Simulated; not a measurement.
# Si chain started as a zigzag: one chain at several levels of theory, part 3 of 4

Aim: how far do the period, the moment and the conductance of the Si chain started as a zigzag depend on the functional, the datasets and spin-orbit coupling, and at what cost?

DFT PBE, plane waves, PAW; relaxation of a chain's period (the session's first sound run).

So far, conductance of the lead as this run defines it (G₀): step 3 (bands of the perfect wire, level PBE, cutoff 420 eV) 2.00; step 5 (PBEsol, another cell) 2.00.

## 7. The perfect wire, level r2SCAN, cutoff 500 eV

This step: DFT r2SCAN, plane waves, PAW; channels and complex bands of a perfect chain.

The channels are counted again under r2SCAN, at the period that it gave. Its window is narrower, to save time.

File input.yaml:

```yaml
crystal:
  lattice:
    - [9.0, 0.0, 0.0]
    - [0.0, 7.5, 0.0]
    - [0.0, 0.0, 3.7993606022]
  atoms:
    - { symbol: Si, position: [0.437772494, 0.5, 0.0] }
    - { symbol: Si, position: [0.562227506, 0.5, 0.5] }
kpoints:
  mp_grid: { grid: [1, 1, 22] }
  band_path: { path: ["Γ", Z], npoints: 60 }
scf:
  occupations: { method: fermi_dirac, width: 0.05 }
hamiltonian:
  xc: r2scan
output:
  transmission:
    e_range: [-0.7, 0.7]
    de: 0.035
    kmesh: [1, 1]
    reduced_basis: true
    leads: [[0, 0]]
  dos: { projected: true, e_range: [-6, 4] }
```

The run is started by

```console
$ dft run input.yaml --threads 4 --pin off --max-ram 8192MiB --backend cpu --events-out ev --progress --plain --runs-dir out
```

Numbers of over 12 decimals in the logs are rounded to 6 here.

The log of the run:

```text
[...]
Crystal: 2 atoms, lattice volume = 256.457 Å³
Basis set: ecut = 500 eV, 6503 PW (Γ), exchange–correlation on 288×240×120 points (64 copies of the dense FFT grid, shifted against one another)
Bands: 8, of which v1, the nominal top of the filled ones, is band 4 counted from 1 (3 counted from 0)
Symmetry: 8 space group operations
[...]
k-points: 12 of 22
[...]
Fermi energy:    -3.176050 eV
[...]
--- Band table (eV; the first three rows and the last of 12) ---
[...]
--- Transmission ---
  basis      : 711 plane waves across, 6 finite elements along
  points     : 1, standing for a mesh of 1 x 1
[...]
crystal 0  : Si2, at the sites [0, 0], period 3.7994 Å: whole cells are its period
[...]
filled         : 1.2 meV over the level at which it is neutral
    channels       : 2.000000e0 a spin
[...]
[key lines of the parts left out:]
SCF converged after 6 iterations
Free energy (F): -1274.637742 eV
```

Run time: 24 s. Hardware: 4 threads of Arm Neoverse V2, shared host; peak memory 0.98 GiB; 80 s of CPU time.

At the computed energy nearest the Fermi level there are 2 channels a spin, and the thermal average gives 2.00 G₀.

## 8. The relaxed wire

This step: DFT LDA, plane waves, PAW; relaxation of a chain's period.

The relaxation is repeated under another functional. LDA has no gradient terms and tends to overbind, so it marks the short end of the likely bond lengths.

File input.yaml:

```yaml
crystal:
  lattice:
    - [9.0, 0.0, 0.0]
    - [0.0, 7.5, 0.0]
    - [0.0, 0.0, 3.7242729467]
  atoms:
    - { symbol: Si, position: [0.444993582, 0.5, 0.0], spin: 0.3 }
    - { symbol: Si, position: [0.555006418, 0.5, 0.5], spin: 0.3 }
magnetization:
  spin_polarized: true
kpoints:
  mp_grid: { grid: [1, 1, 22] }
scf:
  occupations: { method: fermi_dirac, width: 0.05 }
hamiltonian:
  xc: lda
relax:
  cell: { fix: [a, b, alpha, beta, gamma] }
  max_steps: 60
```

The log of the run:

```text
[...]
Crystal: 2 atoms, lattice volume = 251.388 Å³
Basis set: ecut = 420 eV, 4915 PW (Γ)
Bands: 9, of which v1, the nominal top of the filled ones, is band 4 counted from 1 (3 counted from 0)
Symmetry: 8 space group operations
[...]
k-points: 12 of 22
[...]
Starting moments: Σ|m| = 0.6 μB on 2 of 2 sites
[...]
0.000000       0.151947       0.000000
        0.000000       0.000000       0.006432
  P = ⅓ Tr σ = 0.0658 GPa (0.658 kbar)
--- Relaxed structure (5 steps of the walk, 5 accepted, 1 SCFs on fresh bases) ---
[...]
cell:  # Å, volume = 253.5709 Å³
    - [9.0, 0, 0]
    - [0, 7.5, 0]
    - [0, 0, 3.756606]
  atoms:
    - { symbol: Si, position: [0.436415, 0.5, 0] }
    - { symbol: Si, position: [0.563585, 0.5, 0.5] }
[key lines of the parts left out:]
SCF converged after 5 iterations
Magnetization: 0.0000 μB (4.0000 up, 4.0000 down)
Free energy (F): -1213.668594 eV
Fermi energy:    -3.171031 eV
```

Elapsed: 5.8 s, on 4 threads; peak memory 0.42 GiB.

Step by step:

```
step  energy less that of the first step (eV)  largest force component (eV/Å)  pressure (GPa)  volume (Å³)
   1                                   0.0000                          1.3513            1.10       251.39
   2                                  -0.1033                          0.3947            0.39       252.23
   3                                  -0.1143                          0.0474            0.13       252.91
   4                                  -0.1144                          0.0522            0.09       253.83
   5                                  -0.1147                          0.0027            0.07       253.57
  6*                                  -0.1148                          0.0027            0.07       253.57
```

Relaxation steps marked * repeat the geometry before them on a plane-wave basis chosen anew for their cell, so energy and pressure can jump there.

Forces are held to the 8 operations that the run works with; a distortion that breaks them can't arise in this run.

```csv
cell as run,before,after,change
c (Å),3.724,3.757,+0.9 %
```

The atoms that moved most (Å, along periodic axes as changes of fractional coordinates times the final cell, across vacuum about the mean position):

```csv
atom,dx,dy,dz,length
Si1,-0.077,0.000,0.000,0.077
Si2,0.077,0.000,0.000,0.077
```

Final coordinates:

```xyz
2
Lattice="9.0000 0.0000 0.0000 0.0000 7.5000 0.0000 0.0000 0.0000 3.7566" Properties=species:S:1:pos:R:3
Si    3.9277    3.7500    0.0000
Si    5.0723    3.7500    1.8783
```

The cell's length comes to 3.757 Å, -1.2 % against the first run, with no moment.

## 9. The perfect wire, level LDA, cutoff 420 eV

This step: DFT LDA, plane waves, PAW; channels and complex bands of a perfect chain.

The channels are counted again under LDA, at the period that it gave.

File input.yaml:

```yaml
crystal:
  lattice:
    - [9.0, 0.0, 0.0]
    - [0.0, 7.5, 0.0]
    - [0.0, 0.0, 3.7566062877]
  atoms:
    - { symbol: Si, position: [0.436415193, 0.5, 0.0] }
    - { symbol: Si, position: [0.563584807, 0.5, 0.5] }
kpoints:
  mp_grid: { grid: [1, 1, 22] }
  band_path: { path: ["Γ", Z], npoints: 60 }
scf:
  occupations: { method: fermi_dirac, width: 0.05 }
hamiltonian:
  xc: lda
output:
  transmission:
    e_range: [-2, 2]
    de: 0.035
    kmesh: [1, 1]
    reduced_basis: true
    leads: [[0, 0]]
  dos: { projected: true, e_range: [-6, 4] }
```

The log of the run:

```text
[...]
Crystal: 2 atoms, lattice volume = 253.571 Å³
Basis set: ecut = 420 eV, 4967 PW (Γ)
Bands: 8, of which v1, the nominal top of the filled ones, is band 4 counted from 1 (3 counted from 0)
Symmetry: 8 space group operations
[...]
k-points: 12 of 22
[...]
Fermi energy:    -3.171144 eV
[...]
--- Band table (eV; the first three rows and the last of 12) ---
[...]
--- Transmission ---
  basis      : 595 plane waves across, 5 finite elements along
  points     : 1, standing for a mesh of 1 x 1
[...]
crystal 0  : Si2, at the sites [0, 0], period 3.7566 Å: whole cells are its period
[...]
filled         : 0.6 meV over the level at which it is neutral
    channels       : 2.000000e0 a spin
[...]
[key lines of the parts left out:]
SCF converged after 6 iterations
Free energy (F): -1213.668594 eV
```

Elapsed: 19 s, on 4 threads; peak memory 0.53 GiB.

The open channels of the lead, one spin by energy, zero at the Fermi level:

energy (eV), open channels of the lead, one spin and a bar from the least value:
```
   -2.000       2.00 ###############
   -1.895       2.00 ###############
   -1.790       2.00 ###############
   -1.685       2.00 ###############
   -1.615       2.00 ###############
   -1.510       3.00 ##############################
   -1.405       2.00 ###############
   -1.300       2.00 ###############
   -1.195       2.00 ###############
   -1.090       2.00 ###############
   -0.985       2.00 ###############
   -0.915       2.00 ###############
   -0.810       2.00 ###############
   -0.705       2.00 ###############
   -0.600       2.00 ###############
   -0.495       2.00 ###############
   -0.390       2.00 ###############
   -0.285       2.00 ###############
   -0.215       2.00 ###############
   -0.110       2.00 ###############
   -0.005       2.00 ###############
    0.100       2.00 ###############
    0.205       2.00 ###############
    0.310       2.00 ###############
    0.415       2.00 ###############
    0.485       2.00 ###############
    0.590       2.00 ###############
    0.695       2.00 ###############
    0.800       2.00 ###############
    0.905       2.00 ###############
    1.010       2.00 ###############
    1.115       2.00 ###############
    1.185       2.00 ###############
    1.290       1.00 
    1.395       1.00 
    1.500       1.00 
    1.605       1.00 
    1.710       1.00 
    1.815       1.00 
    1.885       1.00
```

At the computed energy nearest the Fermi level there are 2 channels a spin, and the thermal average gives 2.00 G₀.

## 10. The series together

Times are for 4 threads of Arm Neoverse V2, shared host. The runs compared:

```csv
no.,level,conductance of the lead as this run defines it (G₀),time,memory (GiB)
1,PBE,2.000,21 s,0.69
2,PBEsol,2.000,22 s,0.64
3,r2SCAN,2.000,24 s,0.98
4,LDA,2.000,19 s,0.53
```

## 11. Relaxing the period, cutoff 489.805 eV

This step: DFT PBE, plane waves, norm-conserving; relaxation of a chain's period.

The same functional on other atomic datasets tests how far the result hangs on the treatment of the cores. Against the first PBE run of this kind, the cutoff is 489.805 eV against 420.

File input.yaml:

```yaml
crystal:
  lattice:
    - [9.0, 0.0, 0.0]
    - [0.0, 7.5, 0.0]
    - [0.0, 0.0, 3.7242729467]
  atoms:
    - { symbol: Si, position: [0.444993582, 0.5, 0.0], spin: 0.3 }
    - { symbol: Si, position: [0.555006418, 0.5, 0.5], spin: 0.3 }
magnetization:
  spin_polarized: true
kpoints:
  mp_grid: { grid: [1, 1, 22] }
scf:
  occupations: { method: fermi_dirac, width: 0.05 }
hamiltonian:
  xc: pbe
  pseudopotentials: { kind: nc, accuracy: standard }
relax:
  cell: { fix: [a, b, alpha, beta, gamma] }
  max_steps: 60
```

The log of the run:

```text
[...]
Crystal: 2 atoms, lattice volume = 251.388 Å³
Basis set: ecut = 489.804952 eV, 6199 PW (Γ), exchange–correlation on 144×120×54 points (8 copies of the dense FFT grid, shifted against one another)
Bands: 9, of which v1, the nominal top of the filled ones, is band 4 counted from 1 (3 counted from 0)
Symmetry: 8 space group operations
[...]
0.000000       0.150096       0.000000
        0.000000       0.000000       0.030551
  P = ⅓ Tr σ = 0.0742 GPa (0.742 kbar)
--- Relaxed structure (4 steps of the walk, 4 accepted, 1 SCFs on fresh bases) ---
[...]
cell:  # Å, volume = 256.6549 Å³
    - [9.0, 0, 0]
    - [0, 7.5, 0]
    - [0, 0, 3.802294]
  atoms:
    - { symbol: Si, position: [0.435522, 0.500000, 0] }
    - { symbol: Si, position: [0.564478, 0.500000, 0.500000] }
[key lines of the parts left out:]
SCF converged after 5 iterations
Magnetization: -0.0000 μB (4.0000 up, 4.0000 down)
Free energy (F): -227.126259 eV
Fermi energy:    -3.066770 eV
```

Run time: 7 s. Hardware: 4 threads; peak memory 0.49 GiB; 25 s of CPU time.

The cell's length comes to 3.802 Å, +0.0 % against the first run, with no moment.

## 12. Relaxation of atoms and period

This step: DFT PBE, plane waves, PAW; relaxation of a chain's period.

No moment formed, so a run without spin should agree; this checks it and saves time.

input.yaml, the sections that differ from step 11:

```yaml
crystal:
  lattice:
    - [9.0, 0.0, 0.0]
    - [0.0, 7.5, 0.0]
    - [0.0, 0.0, 3.7242729467]
  atoms:
    - { symbol: Si, position: [0.444993582, 0.5, 0.0] }
    - { symbol: Si, position: [0.555006418, 0.5, 0.5] }
hamiltonian:
  xc: pbe
# kpoints, scf, relax: as in step 11
# magnetization: removed
```

The log of the run:

```text
[...]
Crystal: 2 atoms, lattice volume = 251.388 Å³
Basis set: ecut = 420 eV, 4915 PW (Γ), exchange–correlation on 128×108×50 points (8 copies of the dense FFT grid, shifted against one another)
Bands: 8, of which v1, the nominal top of the filled ones, is band 4 counted from 1 (3 counted from 0)
Symmetry: 8 space group operations
[...]
k-points: 12 of 22
[...]
0.042270       0.000000       0.000000
        0.000000       0.151094       0.000000
        0.000000       0.000000       0.031912
  P = ⅓ Tr σ = 0.0751 GPa (0.751 kbar)
--- Relaxed structure (4 steps of the walk, 4 accepted, 1 SCFs on fresh bases) ---
[...]
cell:  # Å, volume = 256.5384 Å³
    - [9.0, 0, 0]
    - [0, 7.5, 0]
    - [0, 0, 3.800569]
  atoms:
    - { symbol: Si, position: [0.435532, 0.5, 0] }
    - { symbol: Si, position: [0.564468, 0.5, 0.5] }
[key lines of the parts left out:]
SCF converged after 5 iterations
Free energy (F): -1268.471126 eV
Fermi energy:    -3.059432 eV
```

Elapsed: 2.2 s, on 4 threads; peak memory 0.42 GiB; 7.4 s of CPU time.

The cell's length comes to 3.801 Å, +0.0 % against the first run, with spin left out.

## 13. The series together

Times are for 4 threads of Arm Neoverse V2, shared host. The runs compared:

```
no.          level  cell length along the wire (Å)   time  memory (GiB)
  1            PBE                           3.801  5.3 s          0.46
  2         PBEsol                           3.778  5.8 s          0.46
  3         r2SCAN                           3.799   36 s           1.0
  4            LDA                           3.757  5.8 s          0.42
  5  PBE, NC files                           3.802    7 s          0.49
  6   PBE, no spin                           3.801  2.2 s          0.42
```

## 14. With spin-orbit coupling

This step: DFT PBE, plane waves, fully relativistic PAW; channels of a perfect chain with spin-orbit coupling.

Spin-orbit coupling mixes the spins and splits bands that cross or touch without it, so it can open or close channels. Fully relativistic datasets take the place of the scalar ones. The window is narrow, since spinor matrices are twice as large.

File input.yaml:

```yaml
crystal:
  lattice:
    - [9.0, 0.0, 0.0]
    - [0.0, 7.5, 0.0]
    - [0.0, 0.0, 3.8005639084]
  atoms:
    - { symbol: Si, position: [0.435532366, 0.5, 0.0] }
    - { symbol: Si, position: [0.564467634, 0.5, 0.5] }
kpoints:
  mp_grid: { grid: [1, 1, 22] }
  band_path: { path: ["Γ", Z], npoints: 60 }
scf:
  occupations: { method: fermi_dirac, width: 0.05 }
hamiltonian:
  xc: pbe
  pseudopotentials: { kind: paw_fr }
output:
  transmission:
    e_range: [-0.42, 0.42]
    de: 0.035
    kmesh: [1, 1]
    reduced_basis: false
    leads: [[0, 0]]
magnetization:
  noncollinear: true
  spin_orbit: true
```

The log of the run:

```text
[...]
non-collinear run that drives no moment, with spin-orbit: no starting moment large enough to seed its density (crystal.atoms[].spin), no starting occupations that ask for one, no magnetisation constraint and no magnetic field, so the semilocal B_xc is pinned to zero
Crystal: 2 atoms, lattice volume = 256.538 Å³
Basis set: ecut = 420 eV, 5035 PW (Γ)
Bands: 16, of which v1, the nominal top of the filled ones, is band 8 counted from 1 (7 counted from 0)
Symmetry: 8 space group operations + 8 with time reversal
[...]
k-points: 12 of 22
Projection manifold: j_resolved (fully-relativistic pseudo-atomic orbitals)
[...]
SCF iter   1: F=—  HF=-1268.915611 eV  |F-HF|=—  |Δ(HF+E_count)|=         —  Δρ=1.62e-2  dr2=1.15e0  dr2_m=0.00e0 (ungated)  ethr=3.10e-3  |M|=0.00e0 ∫|m|=0.00e0 μB  |m|>n=0.0e0 m-floor=0.0e0 τ_xc=0.0e0  β_m=1.00  ⟨swp⟩=10.2  Hψ=868  notcnv=0
[...]
spin=Noncollinear: LDOS preconditioning applied to the charge; magnetization (m_x, m_y, m_z) channels mix plain (no charge-response kernel on spin).
SCF iter   2: F=—  HF=-1268.514885 eV  |F-HF|=—  |Δ(HF+E_count)|=   4.01e-1  Δρ=7.61e-3  dr2=2.23e-1  dr2_m=0.00e0 (ungated)  ethr=3.10e-3  |M|=0.00e0 ∫|m|=0.00e0 μB  |m|>n=0.0e0 m-floor=0.0e0 τ_xc=0.0e0  β_m=0.87  ⟨swp⟩=4.4  Hψ=304  notcnv=0  defer=26
[...]
SCF iter   7: F=-1268.475565 eV  HF=-1268.475565 eV  |F-HF|=1.08e-9  |Δ(HF+E_count)|=   1.29e-7  Δρ=6.68e-7  dr2=1.10e-9  dr2_m=0.00e0 (ungated)  ethr=8.77e-10  |M|=0.00e0 ∫|m|=0.00e0 μB  |m|>n=0.0e0 m-floor=0.0e0 τ_xc=0.0e0  ⟨swp⟩=1.8  Hψ=332  notcnv=0
SCF 1 converged in 7 iterations: F = -1268.475565 eV  dr2 = 1.10e-9
[...]
transmission: 5 of 5 steps passed
Second SCF, for the conductance: iteration 1, dr2 1.516e-6 eV
Second SCF, for the conductance: iteration 2, dr2 1.639e-7 eV
Second SCF, for the conductance: iteration 3, dr2 1.425e-8 eV
transmission: 5 of 5 steps passed
SCF converged after 7 iterations
Magnetization: |M| = 0.0000 μB,  M = (+0.0000, +0.0000, +0.0000) μB
Absolute magnetization: 0.0000 μB (∫|m|)
  site 0: m = (+0.0000, +0.0000, +0.0000) μB, |m| = 0.0000 μB  (R = 0.92 Å)
  site 1: m = (+0.0000, +0.0000, +0.0000) μB, |m| = 0.0000 μB  (R = 0.92 Å)
Free energy (F): -1268.475565 eV
[...]
Internal energy: -1268.462625 eV  (E = F + TS)
E sigma→0 (E₀):  -1268.469095 eV
Entropy (-TS):   -0.012940 eV (-6.470 meV/atom)
Fermi energy:    -3.059460 eV
[...]
--- Band table (eV; the first three rows and the last of 12) ---
  k-point 0: bands = [... 4 lower, -4.5691, -4.5691, -4.5656, -4.5656, -1.7820, -1.7820, -0.6851, -0.6851, ... 4 higher]
  k-point 1: bands = [... 4 lower, -4.6813, -4.6813, -4.5466, -4.5466, -1.7836, -1.7836, -0.5091, -0.5091, ... 4 higher]
  k-point 2: bands = [... 4 lower, -4.9380, -4.9380, -4.4897, -4.4897, -1.7917, -1.7917, -0.0404, -0.0404, ... 4 higher]
  k-point 11: bands = [... 4 lower, -3.7483, -3.7483, -3.7483, -3.7483, -2.3441, -2.3441, -2.3441, -2.3441, ... 4 higher]
--- Transmission ---
  basis      : 595 plane waves across, 5 finite elements along
  points     : 1, standing for a mesh of 1 x 1
  filling    : by a second SCF (3 iterations) under fermi_dirac of width 0.025852 eV on a mesh of 1 x 1 x 126, whose Fermi level is -3.059256 eV
[...]
crystal 0  : Si2, at the sites [0, 0], period 3.8006 Å: whole cells are its period
[...]
filled         : 0.0 meV over the level at which it is neutral
    channels       : 0.000000e0 of both spins
[...]
slowest decay  : 0.0012 /Å at (0.0000, 0.0000)
```

Elapsed: 28 min, on 4 threads; peak memory 5.6 GiB.

Numbers from this step:

| Property | Result |
| --- | --- |
| energy at zero smearing | -1268.4691 eV |
| conductance of the lead as this run defines it | 1.787 G₀ |
| slowest decay in the lead at the energy nearest the Fermi level | 0.0012 Å⁻¹ |
| channels at the energy nearest the Fermi level, both spins | 0 |
| band gap | 0.01283 eV |

The open channels of the lead, both spins by energy, zero at the Fermi level:

| energy (eV) | open channels of the lead, both spins |
| --- | --- |
| -0.420 | 4 |
| -0.385 | 4 |
| -0.350 | 4 |
| -0.315 | 4 |
| -0.245 | 4 |
| -0.210 | 4 |
| -0.175 | 4 |
| -0.140 | 4 |
| -0.105 | 4 |
| -0.070 | 4 |
| -0.035 | 4 |
| 0.000 | 0 |
| 0.035 | 4 |
| 0.070 | 4 |
| 0.105 | 4 |
| 0.140 | 4 |
| 0.175 | 4 |
| 0.210 | 4 |
| 0.245 | 4 |
| 0.315 | 4 |
| 0.350 | 4 |
| 0.385 | 4 |
| 0.420 | 4 |

The slowest values at each energy, most degenerate partners merged, listed up to 1.5 1/Å. Table of Im kz of the slowest decaying states by energy, zero at the Fermi level:

```csv
energy (eV),decay 1 (Å⁻¹),decay 2 (Å⁻¹),decay 3 (Å⁻¹),decay 4 (Å⁻¹)
-0.420,0.173,0.830,1.10,1.13
-0.385,0.174,0.824,1.10,1.13
-0.350,0.175,0.817,1.10,1.13
-0.315,0.176,0.811,1.09,1.12
-0.280,0.178,0.804,1.09,1.12
-0.245,0.179,0.798,1.08,1.11
-0.210,0.179,0.791,1.08,1.11
-0.175,0.180,0.785,1.07,1.10
-0.140,0.181,0.778,1.07,1.10
-0.105,0.182,0.771,1.07,1.09
-0.070,0.182,0.764,1.06,1.09
-0.035,0.183,0.757,1.06,1.09
0.000,0.00124,0.183,0.750,1.05
0.035,0.184,0.743,1.05,1.08
0.070,0.184,0.736,1.04,1.07
0.105,0.184,0.728,1.04,1.07
0.140,0.185,0.721,1.03,1.06
0.175,0.185,0.713,1.03,1.06
0.210,0.185,0.705,1.03,1.05
0.245,0.185,0.698,1.02,1.05
0.280,0.185,0.690,1.02,1.04
0.315,0.185,0.681,1.01,1.04
0.350,0.185,0.673,1.01,1.04
0.385,0.185,0.665,1.00,1.03
0.420,0.185,0.656,0.998,1.03
```

The electronic bands at the labelled points (eV, zero at the Fermi level):

```csv
point,band 5,band 6,band 7,band 8,band 9,band 10,band 11,band 12
Γ,-1.51,-1.51,-1.51,-1.51,1.28,1.28,2.37,2.37
halfway,-2.10,-2.10,-0.94,-0.94,0.99,0.99,2.87,2.87
Z,-0.69,-0.69,-0.69,-0.69,0.72,0.72,0.72,0.72
```

At the computed energy nearest the Fermi level there are 0 spinor channels, and the thermal average gives 1.79 G₀; the gap is 0.01 eV.

For the conductance of the lead as this run defines it, step 3 gave 2.00 G₀; this run, with PBE spin-orbit, gives 1.79 G₀ (-11 %).

(Part 3 of 4 ends here.)

[Logs are printed without paths, hosts, clocks, repeated set-up lines and the standing remarks that a program may print on its own settings, such as how far it seeks lower states.]

[Hosts, paths, dates, database ids (printed as entryN), source tags and the programs' standing remarks are cut or masked in the printed files.]
